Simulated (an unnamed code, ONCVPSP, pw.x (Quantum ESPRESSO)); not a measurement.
zinc (Zn): does the ONCV potential hold in the solid?

ONCVPSP 4.0.1.1 (patched build) input, shortened (lines: element, Z, core and valence counts, functional; n l f; lmax; l rc ep ncon nbas qcut; lloc lpopt rc5 dvloc0; l nproj debl; icmod fcfact rcfact), PBE, scalar-relativistic:

```
  Zn 30.00    5    2        4      upf
    1    0    2.00
    2    0    2.00
    2    1    6.00
    3    0    2.00
    3    1    6.00
    3    2   10.00
    4    0    2.00
    2
    0    2.35    0.00    3    7    2.20
    1    2.05    0.08    4    7    4.20
    2    1.35    0.00    4    9   13.50
    4    5    1.35    3.00
    0    3    1.00
    1    1    2.70
    2    2    0.80
    0    0.00    0.00
```

In the p channel the program set the typed energies aside and used 0.050 Ha.

Atomic tests: cutoffs needed: 65 Ha and 73 Ha (the cutoffs (Ha) at which the residual kinetic energy of the hardest occupied pseudo-wave falls to 1 and 0.1 mHa per electron); ghost test: no bound ghost flagged; GHOST(+) flagged for s at 207.8 eV, s at 560.7 eV; largest excitation error: -346 meV (all-electron minus pseudo) for 3d9 4s0, out of 4 test configurations.

Crystal test: fcc Zn in pw.x 7.5, no spin, 14³ k-points, Fermi–Dirac smearing 0.01 Ry, cutoffs 170/680 Ry. The reference is all-electron LAPW (unnamed code) with the same functional, mesh and smearing; V0 and B0 come from Birch–Murnaghan fits to the pressures at five volumes. Errors are pseudo minus all-electron; Δ is the rms difference of the E(V) curves that follow from these fits, minima aligned, over ±6 % about the mean V0. Mesh and smearing are coarse, so the numbers serve the comparison and aren't converged zero-temperature values; the lattice is a test structure that the element need not adopt.

All-electron: a0 = 3.931 Å (V0 = 15.18 Å³/atom), B0 = 69.9 GPa.

Question: How far does the potential miss the all-electron equation of state?

Answer: mean pressure error (GPa): +0.35; a0 (Å): 3.936; a0 error (%): +0.15; B0 error (%): +1.4; Δ (meV/atom): 1.1.

| V (Å³/atom) | P all-electron (GPa) | P pseudo (GPa) |
| --- | --- | --- |
| 14.479 | 3.75 | 4.29 |
| 14.860 | 1.59 | 2.00 |
| 15.241 | -0.27 | 0.03 |
| 15.622 | -1.85 | -1.60 |
| 16.003 | -3.21 | -2.94 |

Question: At the middle volume, how do free energy and pressure move when the wave cutoff is lowered (ecutrho kept at four times it)?

Answer:

| cutoff (Ry) | shift of F (meV/atom) | shift of P (GPa) |
| --- | --- | --- |
| 76 | +42359.0 | -1460.80 |
| 102 | +5531.0 | -362.85 |
| 136 | +127.3 | -16.02 |

The run at the middle volume (104 k-points, 8 iterations) took about 2.8 min on one core of a shared host (Neoverse-N1, 64 threads, 124 GiB, load 56).
